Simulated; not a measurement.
# Cr, fcc: geometry optimisation

All numbers below come from DFT, PBE, plane waves (420 eV) with PAW, scalar-relativistic.

k-point mesh 15×15×15, Fermi-Dirac smearing 0.1 eV, no spin polarisation. Cell and atoms relax.

Starting structure:

```xyz
1
Lattice="0.0000 1.8167 1.8167 1.8167 0.0000 1.8167 1.8167 1.8167 0.0000" Properties=species:S:1:pos:R:3 pbc="T T T"
Cr    0.0000    0.0000    0.0000
```

The pressure at the start is -1.7 GPa. By how much does the volume change?

From 11.99 to 11.90 Å³ per atom, -0.7 %. The final cell has a = 3.624 Å.

How much energy does the relaxation gain?

0.5 meV per atom.

Path of the relaxation (the plane waves are chosen anew near the end, which can shift the energy a little):

```json
{"step": "0", "E − E(final) (meV/atom)": "0.48", "V (Å³/atom)": "11.993", "P (GPa)": "-1.73", "max force (eV/Å)": "0.000"}
{"step": "1", "E − E(final) (meV/atom)": "-0.03", "V (Å³/atom)": "11.917", "P (GPa)": "-0.26", "max force (eV/Å)": "0.000"}
{"step": "2", "E − E(final) (meV/atom)": "-0.04", "V (Å³/atom)": "11.904", "P (GPa)": "0.00", "max force (eV/Å)": "0.000"}
{"step": "3", "E − E(final) (meV/atom)": "0.00", "V (Å³/atom)": "11.904", "P (GPa)": "0.00", "max force (eV/Å)": "0.000"}
```

Spin polarisation is off here; a magnetic state may lie lower.

The PBE relaxation behind this took 7.2 s (wall time) on one thread of Intel Xeon Platinum 8259CL (Skylake/Cascade Lake). Launch command: `dft run input.yaml --threads 1 --pin off --max-ram 3584MiB --backend cpu --events-out ev --progress --plain --runs-dir out`. The host was shared, and the program was a development build.
